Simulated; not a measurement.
An input:

```yaml
crystal:
  lattice:
    - [14.0, 0.0, 0.0]
    - [0.0, 14.4, 0.0]
    - [0.0, 0.0, 14.8]
  atoms:
    - { symbol: P, position: [0.5, 0.5, 0.5], spin: 3.0 }
  symmetry: { detect: false, time_reversal: true }
hamiltonian:
  xc: pbesol
  pseudopotentials:
    kind: paw
    paw:
      P: "pseudopotentials/P.paw"
basis:
  ecutwfc: 420
  fft_grid_basis: typed
kpoints:
  mp_grid: { grid: [1, 1, 1], shift: [0, 0, 0] }
magnetization:
  spin_polarized: true
scf:
  occupations: { method: fermi_dirac, width: 0.01 }
```

and its output:

```
Warning: the record states the generating functional pbe (its physics header spells it `PBE`), which answers neither for hamiltonian.xc's functional nor for the pbesol family's — results may be inconsistent (PPs are generated against a specific XC)
Engine: dft, aarch64-unknown-linux-gnu
Pseudopotentials: kind: paw
Pseudopotential: P, paw, valence charge 5, recommended cutoff 420 eV (normal) 
Functional definition: PBEsol
  exchange = pbesol_x
  correlation = pbesol_c
Crystal: 1 atoms, lattice volume = 2983.680 Å³
Basis set: ecut = 420 eV, 58327 PW (Γ)
Bands: 8, of which v1, the nominal top of the filled ones, is band 3 counted from 1 (2 counted from 0)
Symmetry: 1 space group operations
k-points: 1
Non-local potential: P, projectors of the file, l = 0: 2, l = 1: 2, l = 2: 2
PAW form: soft (Blöchl's): semilocal exchange-correlation on the pseudo side does not see the compensation charge
PAW frozen core: P, regenerated for the run's functional, and the local potential with it (the file was generated under x = pbe(κ = 0.804, μ = 0.2195149727645171), c = pbe(β = 0.06672455060314922))
PAW one-centre angular grid: P, 110 points (default); XC on 64 Gauss nodes
Initial density: superposition of atomic densities (neutral atoms: chi_scale 0, normalization atom)
Starting moments: Σ|m| = 3 μB on 1 of 1 site
Initial wavefunctions: pseudopotential atomic-orbital guess
Functional: x = pbesol(κ = 0.804, μ = 0.12345679012345678), c = pbesol(β = 0.046)
iter 1 solved again at ethr=3.79e-4 eV; its pass at ethr=3.10e-3 eV (dr2=1.90e-2 eV) is discarded
SCF iter   1: F=—  HF=-736.099251 eV  |F-HF|=—  |Δ(HF+E_count)|=         —  Δρ=1.06e-3 (↑5.68e-4 ↓1.06e-3)  dr2=2.25e-2  dr2_m=1.78e-2  M=3.000 μB ∫|m|=3.000 μB  β_m=0.30  ethr=3.79e-4  ⟨swp⟩=1.0  Hψ=193  notcnv=0
eigensolver tolerance schedule calibrated: the retry pair's looser diagonalisation under-reported the residual by θ = 0.16 (0.17/decade); ethr = c·dr2/N_el runs at the constant in force after the calibration composes with the one it found (an armed cap, an earlier calibration), c = 3.4e-2
spin=Collinear: Resta preconditioning applied to the charge; magnetization (m = ρ↑ − ρ↓) channel mixes plain (no charge-response kernel on spin).
SCF iter   2: F=—  HF=-736.112368 eV  |F-HF|=—  |Δ(HF+E_count)|=   1.31e-2  Δρ=7.46e-4 (↑5.30e-4 ↓7.46e-4)  dr2=5.35e-3  dr2_m=1.10e-2  M=3.000 μB ∫|m|=3.000 μB  β_m=1.00  ethr=1.55e-4  ⟨swp⟩=2.0  Hψ=27  notcnv=0
spin-set hold released at iteration 2 (site moments show no strong build): the magnetisation degrees of freedom join the quasi-Newton model from the next iteration; the mixer history was kept
SCF iter   3: F=—  HF=-736.133344 eV  |F-HF|=—  |Δ(HF+E_count)|=   2.10e-2  Δρ=1.67e-4 (↑1.67e-4 ↓7.54e-5)  dr2=3.10e-4  dr2_m=3.94e-4  M=3.000 μB ∫|m|=3.000 μB  β_m=0.30  ethr=3.69e-5  ⟨swp⟩=6.0  Hψ=58  notcnv=0
SCF iter   4: F=—  HF=-736.135813 eV  |F-HF|=—  |Δ(HF+E_count)|=   2.47e-3  Δρ=1.16e-4 (↑1.16e-4 ↓1.32e-5)  dr2=7.69e-4  dr2_m=7.52e-5  M=3.000 μB ∫|m|=3.000 μB  β_m=0.56  ethr=2.14e-6  ⟨swp⟩=4.5  Hψ=46  notcnv=0
SCF iter   5: F=—  HF=-736.136228 eV  |F-HF|=—  |Δ(HF+E_count)|=   4.15e-4  Δρ=5.43e-6 (↑5.43e-6 ↓1.47e-6)  dr2=1.04e-6  dr2_m=2.95e-7  M=3.000 μB ∫|m|=3.000 μB  β_m=0.56  ethr=2.14e-6  ⟨swp⟩=3.0  Hψ=38  notcnv=0
SCF iter   6: F=—  HF=-736.136227 eV  |F-HF|=—  |Δ(HF+E_count)|=   6.03e-7  Δρ=1.25e-6 (↑1.25e-6 ↓5.72e-7)  dr2=5.64e-9  dr2_m=2.10e-8  M=3.000 μB ∫|m|=3.000 μB  β_m=0.78  ethr=6.89e-10  ⟨swp⟩=3.0  Hψ=34  notcnv=0
SCF iter   7: F=-736.136227 eV  HF=-736.136227 eV  |F-HF|=4.66e-12  |Δ(HF+E_count)|=   9.42e-9  Δρ=9.99e-8 (↑9.99e-8 ↓2.94e-8)  dr2=5.02e-10  dr2_m=6.79e-11  M=3.000 μB ∫|m|=3.000 μB  ethr=3.89e-11  ⟨swp⟩=2.5  Hψ=30  notcnv=0
SCF 1 converged in 7 iterations: F = -736.136227 eV  dr2 = 5.02e-10
iteration 7: the least curvature of the free energy that was read at this close is 0.691 (0.979 in the run's own bands): not negative
the search or the solves at the SCF's close seem to have found levels that the self-consistency loop had missed (the run counts 1). By its estimate they hold under 1e-12 electrons; where the run keeps them, the occupations were computed again with them
SCF converged after 7 iterations
Magnetization: 3.0000 μB (4.0000 up, 1.0000 down)
Absolute magnetization: 3.0004 μB (∫|ρ↑−ρ↓|, with the PAW one-centre terms)
Spin contamination: 0.0004 ħ² per cell (⟨S²⟩ above its minimum at these occupations)
Per-site moments (μB) at R_I (Å): [(2.999993502387759, 5.775)]
Free energy (F): -736.136227 eV
Harris-Foulkes:  -736.136227 eV  (|F-HF|=4.66e-12)
Internal energy: -736.136227 eV  (E = F + TS)
E sigma→0 (E₀):  -736.136227 eV
Fermi energy:    -4.898240 eV
--- Per-component energies (eV) ---
  E_band       = -45.104584
  E_kinetic    = 65.770811
  E_local      = -297.340452  (includes V_loc(G=0)·N_el)
  E_nonlocal   = 34.532771
  E_hartree    = 107.688513
  E_xc         = -57.366178
  E_vxc        = -55.854013  (∫ρ·V_xc dr)
  E_paw        = -554.021147  (= ΣΔE_a)
  E_vpaw       = -7.590472  (= ΣTr[D̂ρ^β])
  E_aug_tail   = 0.000003  (compensation charges beyond the density's cutoff)
  E_ewald      = -35.446645
  E_core_change = 0.046096  (= ΣΔE_core)
  E_smearing   = -0.000000  (= −TS)
  E_closure    = -0.000000  (closes the sum)
  Σ components = -736.136227   (vs F -736.136227, Δ=0.00e0)
--- Band table (eV) ---
  k-point 0 ↑: bands = ["-14.6616", "-6.1626", "-6.1626", "-6.1626", "-0.4163", "0.3718", "0.4650", "0.4941"]
  k-point 0 ↓: bands = ["-11.9552", "-3.6339", "-3.6339", "-3.6339", "0.0041", "0.6725", "0.7357", "0.7537"]
```

Launched by

```sh
dft run input.yaml --threads 4 --pin off --max-ram 8192MiB --backend cpu --events-out ev --progress --plain --runs-dir out
```

On 4 threads of Arm Neoverse V2 (shared host) this took about 8 s of wall time and 29 s of CPU time, with 1.5 GiB at the peak.
